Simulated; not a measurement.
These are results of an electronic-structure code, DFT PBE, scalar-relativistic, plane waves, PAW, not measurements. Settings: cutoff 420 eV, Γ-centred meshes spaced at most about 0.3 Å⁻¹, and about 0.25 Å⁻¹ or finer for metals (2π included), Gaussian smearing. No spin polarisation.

Each guess is relaxed in cell and atoms at zero pressure, on a coarse mesh first where it starts far from rest and then on a converged one. The steps can't lower the symmetry of the start, but it can rise. Energies are static (0 K, no zero-point motion).

Two unrelaxed guesses for Si4PI:

A.

```
CELL_PARAMETERS angstrom
3.51492 0.00000 0.00000
0.00000 3.51492 0.00000
0.00000 0.00000 8.55278
ATOMIC_POSITIONS crystal
Si 0.50000 0.50000 0.16446
Si 0.00000 0.00000 0.66545
Si 0.00000 0.00000 0.33455
Si 0.50000 0.50000 0.83554
P 0.00000 0.00000 0.00000
I 0.50000 0.50000 0.50000
```

B.

```
CELL_PARAMETERS angstrom
0.00000 3.86724 3.86724
3.86724 0.00000 3.86724
3.86724 3.86724 0.00000
ATOMIC_POSITIONS crystal
Si 0.12380 0.62540 0.62540
Si 0.62540 0.62540 0.62540
Si 0.62540 0.12380 0.62540
Si 0.62540 0.62540 0.12380
P 0.00000 0.00000 0.00000
I 0.25000 0.25000 0.25000
```

Problem. Which guess leads to the lower structure, and by how much?

Solution. A ends lower, by 0.39 eV/atom. A: P4/mmm at 17.6 Å³/atom → P4/mmm at 19.6 Å³/atom; B: F-43m at 19.3 Å³/atom → F-43m at 18.3 Å³/atom. Counting P or Si atoms around I (for each partner element, those within 1.25 times its shortest distance or 1.15 times the sum of covalent radii, where it is the nearest in units of that sum or under 1.3; the shortest distance is added where it exceeds 1.18 times the sum of covalent radii), the end of A has I 10 from 3.6 Å and the end of B has I 12 from 3.2 Å. End of A. Conventional cell: a = 3.466 Å, c = 9.790 Å. Around Si on its first site lie 5 Si at 2.60–2.65 Å, 4 P at 2.77 Å, 4 Si at 3.47 Å and 1 I at 3.60 Å; around P lie 2 Si at 2.32 Å and 8 Si at 2.77 Å; around I lie 4 I at 3.47 Å and 10 Si at 3.56–3.60 Å; 1 more site not described. End of B. Conventional cell: a = 7.605 Å. Around Si lie 6 Si at 2.65–2.72 Å, 3 P at 3.15 Å and 3 I at 3.16 Å; P has 12 Si at 3.15 Å and 4 I at 3.29 Å; I has 12 Si at 3.16 Å and 4 P at 3.29 Å.

Ends held by symmetry can be saddle points. Neither end is the lowest form computed: that has space group P4/mmm (No. 123) and lies 59 meV/atom below the better end. Even the lowest of the cells shown lies +0.49 eV/atom against the elements. No dispersion correction is applied, so the spacing and binding between layers, chains or molecules are poorly described (P4/mmm), and this can change margins and order among such cells. These runs have no spin–orbit coupling, which can matter for I.

Some types were kept out of the candidates beforehand, so the set may lack a known form.
